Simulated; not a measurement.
The calculation used an electronic-structure code, DFT PBE, scalar-relativistic, plane waves, PAW. Settings: cutoff 420 eV, Γ-centred meshes spaced at most about 0.3 Å⁻¹, and about 0.25 Å⁻¹ or finer for metals (2π included), Gaussian smearing. No spin polarisation.

These are static total energies at zero pressure.

Problem. Which of these relaxed structures of Ta₃B₂N is the lowest in energy?
1.

Space group P6/mmm (No. 191). a = 5.525 Å, b = 5.525 Å, c = 3.296 Å, α = 90.00°, β = 90.00°, γ = 120.00°
```tsv
atom	site	symmetry	x	y	z
Ta	3f	mmm	0.5000	0.0000	0.0000
B	2d	-6m2	0.3333	0.6667	0.5000
N	1a	6/mmm	0.0000	0.0000	0.0000
```

2.

Space group P4/mmm (No. 123). a = 3.020 Å, b = 3.020 Å, c = 8.708 Å, α = 90.00°, β = 90.00°, γ = 90.00°
| atom | site | symmetry | x | y | z |
| --- | --- | --- | --- | --- | --- |
| Ta | 2g | 4mm | 0.0000 | 0.0000 | 0.2264 |
| Ta | 1d | 4/mmm | 0.5000 | 0.5000 | 0.5000 |
| B | 1b | 4/mmm | 0.0000 | 0.0000 | 0.5000 |
| B | 1c | 4/mmm | 0.5000 | 0.5000 | 0.0000 |
| N | 1a | 4/mmm | 0.0000 | 0.0000 | 0.0000 |

Solution. 2. The other, cell 1, lies 216 meV/atom higher. Counting B or N atoms around Ta (for each partner element, those within 1.25 times its shortest distance or 1.15 times the sum of covalent radii, where it is the nearest in units of that sum or under 1.3; a plus sign parts groups by distance over the sum of covalent radii; a slash parts the counts of unlike sites): cell 2 has Ta 4/1+1+4; cell 1 has Ta 4+2. Both come from invented guesses. The lowest form computed isn't among them: it has space group R-3m (No. 166), 12.3 Å³/atom and lies 0.47 eV/atom below the best shown. Even the lowest of the cells shown lies +0.35 eV/atom against the elements.

These runs have no spin–orbit coupling, which can matter for Ta. Cells relaxed within their symmetry can be saddle points. Some candidate types were left out of the draw beforehand, so a known form may be missing.
